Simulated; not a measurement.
Computed with an electronic-structure code, DFT PBE, scalar-relativistic, plane waves, PAW. Settings: cutoff 420 eV, Γ-centred meshes spaced at most about 0.3 Å⁻¹, and about 0.25 Å⁻¹ or finer for metals (2π included), Gaussian smearing. No spin polarisation.

Each guess is relaxed in cell and atoms at zero pressure, on a coarse mesh first where it starts far from rest and then on a converged one. The steps can't lower the symmetry of the start, but it can rise. Energies are static (0 K, no zero-point motion).

Two unrelaxed guesses for Sc3B2P:

Guess 1.

```
CELL_PARAMETERS angstrom
5.56961 0.00000 0.00000
-2.78480 4.82342 0.00000
0.00000 0.00000 3.26890
ATOMIC_POSITIONS crystal
Sc 0.00000 0.50000 0.00000
Sc 0.50000 0.50000 0.00000
Sc 0.50000 0.00000 0.00000
B 0.66667 0.33333 0.50000
B 0.33333 0.66667 0.50000
P 0.00000 0.00000 0.50000
```

Guess 2.

```
CELL_PARAMETERS angstrom
2.54354 1.46852 4.01736
-2.54354 1.46852 4.01736
0.00000 -2.93703 4.01736
ATOMIC_POSITIONS crystal
Sc 0.00000 0.50000 0.50000
Sc 0.50000 0.50000 0.00000
Sc 0.50000 0.00000 0.50000
B 0.12491 0.12491 0.12491
B 0.87509 0.87509 0.87509
P 0.50000 0.50000 0.50000
```

Question: Where do they end, and which end is lower?

Answer: Guess 2 ends lower, by 257 meV/atom. Guess 1: P6/mmm at 14.6 Å³/atom → P6/mmm at 17.8 Å³/atom; Guess 2: R-3m at 15.0 Å³/atom → R-3m at 17.9 Å³/atom. Counting B or P atoms around Sc (for each partner element, those within 1.25 times its shortest distance or 1.15 times the sum of covalent radii, where it is the nearest in units of that sum or under 1.3; a plus sign parts groups by distance over the sum of covalent radii), the end of guess 1 has Sc 4+4 and the end of guess 2 has Sc 2+2+4. The end of guess 2 holds B–B pairs (shortest 1.63 Å); in the end of guess 1 the shortest B–B distance is 3.03 Å. End of guess 1. Conventional cell: a = 6.378 Å, c = 3.034 Å. Around Sc lie 4 B at 2.39 Å and 6 Sc at 3.03–3.19 Å; around B lie 6 Sc at 2.39 Å; around P lie 2 P at 3.03 Å (long against covalent radii, as for large ions). End of guess 2. Conventional cell: a = 6.430 Å, c = 9.021 Å. Around Sc lie 2 P at 2.39 Å, 2 B at 2.87 Å, 4 Sc at 3.22 Å and 4 B at 3.32 Å; around B lies 1 B at 1.63 Å; P has 6 Sc at 2.39 Å.

Ends held by symmetry can be saddle points.
